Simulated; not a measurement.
Method: DFT PBE, scalar-relativistic, plane waves, PAW. Cutoff 420 eV, Γ-centred meshes of about 0.25 Å⁻¹ or finer for metals and 0.3 Å⁻¹ for insulators (2π included), Gaussian smearing. No spin polarisation.

Relaxed structures of Y2Se, with energies over the first row. Coordination counts Se atoms around Y (those within 1.25 times the shortest such distance or 1.15 times the sum of covalent radii; the shortest distance is added where it is long for a bond; a slash parts the counts of unlike sites).

```tsv
#	form	sites	V (Å³/atom)	coordination	ΔE (meV/atom)
1	anti-cadmium chloride type, R-3m	Y 6c; Se 3a	28.0	Y 3	0
2	P4/mmm	Y 2g, 1b, 1c; Se 2h	26.3	Y 2 from 4.5 Å/4/8	169
```

A further structure, relaxed alike:

```
Y Se
1.0
    -2.09584    2.09584    8.28739
     2.09584   -2.09584    8.28739
     2.09584    2.09584   -8.28739
Y Se
4 2
Direct
  0.50000 0.00000 0.50000
  0.00000 0.50000 0.50000
  0.31814 0.31814 0.00000
  0.68186 0.68186 0.00000
  0.13687 0.13687 0.00000
  0.86313 0.86313 0.00000
```

Question: Where does it fall in the ranking, and at what energy?

Answer: It is the highest, 184 meV/atom above row 1, with space group I4/mmm (No. 139) and 24.3 Å³/atom. Counting Se atoms around Y, this cell has Y 4/5 and row 1 has Y 3. Y on a site of symmetry mmm is surrounded by 4 Y at 2.96 Å, 4 Se at 3.09 Å and 4 Y at 3.67 Å; around Y on a site of symmetry 4mm lie 5 Se at 3.00–3.06 Å and 8 Y at 3.67–3.73 Å; Se is surrounded by 9 Y at 3.00–3.09 Å.

For metals, differences of a few meV/atom aren't resolved. With atoms moved at random, row 1 came back. Row 2 and the further cell had no clear such test and can be saddle points.

Wall-clock times, where recorded: PBE cell relaxation (3 runs, 3 to 6 atoms), 2.2 to 2.7 min each on one thread; PBE phonon run, 17 min on 3 threads. They ran on Arm Neoverse V1. Launch command of the longest: `dft run input.yaml --threads 3 --pin off --max-ram 7680MiB --backend cpu --events-out ev --progress --plain --runs-dir out`. The times give a sense of scale, and aren't a controlled comparison. The hosts were shared, and the program was a development build.
